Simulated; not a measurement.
# Where the states of TiSb lie

Space group F-43m (No. 216). a = 6.263 Å, b = 6.263 Å, c = 6.263 Å, α = 90.00°, β = 90.00°, γ = 90.00°
| atom | site | symmetry | x | y | z |
| --- | --- | --- | --- | --- | --- |
| Ti | 4a | -43m | 0.0000 | 0.0000 | 0.0000 |
| Sb | 4d | -43m | 0.2500 | 0.2500 | 0.7500 |

The runs use the primitive cell with vectors (0.000, 3.131, 3.131), (3.131, 0.000, 3.131), (3.131, 3.131, 0.000) Å, to which the k mesh refers.

The cell was built from the zincblende type and relaxed in the same program, and has space group F-43m; it needn't be a known or the stable phase.

Spin polarisation is left out, and whether a magnetic state lies lower isn't shown here.

Spin–orbit coupling is left out, though it moves levels of the heavy atoms by tenths of an eV or more.

Theory: DFT, PBE, all-electron LAPW, scalar-relativistic.

Settings: a Γ-centred 9×9×9 k mesh, Fermi–Dirac smearing of 0.05 eV, basis error target 0.5 meV/atom, no spin polarisation.

States per eV and cell, averaged over 0.6 eV, from -4.0 to 0.6 eV, with energies (bin centres) from the Fermi level; empty bins are left out. The partial columns, the largest 4 alone, are projections on Löwdin-orthogonalised atomic shells (those that the program's projection atoms carry: the occupied ones and, for some elements, an empty d or f shell; other empty shells have no column), summed over atoms of an element. Weights on diffuse s and p shells depend on that basis and aren't pure angular character.

| E (eV) | total | Ti 3d | Sb 5p | Ti 4s | Sb 5s |
| --- | --- | --- | --- | --- | --- |
| -3.8 | 0.26 | 0.02 | 0.19 | 0.04 | 0.00 |
| -3.2 | 2.69 | 0.39 | 1.86 | 0.35 | 0.05 |
| -2.6 | 1.21 | 0.30 | 0.79 | 0.08 | 0.02 |
| -2.0 | 4.12 | 1.69 | 2.33 | 0.06 | 0.01 |
| -1.4 | 1.71 | 0.50 | 1.17 | 0.00 | 0.00 |
| -0.2 | 2.22 | 2.01 | 0.06 | 0.02 | 0.01 |
| 0.4 | 6.33 | 5.91 | 0.13 | 0.12 | 0.02 |

(1) Which of the resolved shells contributes most within 0.3 eV of the Fermi level?

(2) Where is the centre of the filled Ti 3d states between -14 eV and the top of the filled states?

Results:

(1) Ti 3d, with 94 % of all states there; Sb 5p follows with 2 %.

(2) -1.59 eV from the Fermi level.

Time and hardware: the run behind this (2 atoms in its input) took 28 s on one thread (processor not recorded). Command: `dft run input.yaml --threads 1 --pin off --max-ram 2048MiB --backend cpu --events-out ev --progress --plain --runs-dir out`. The program was a development build.
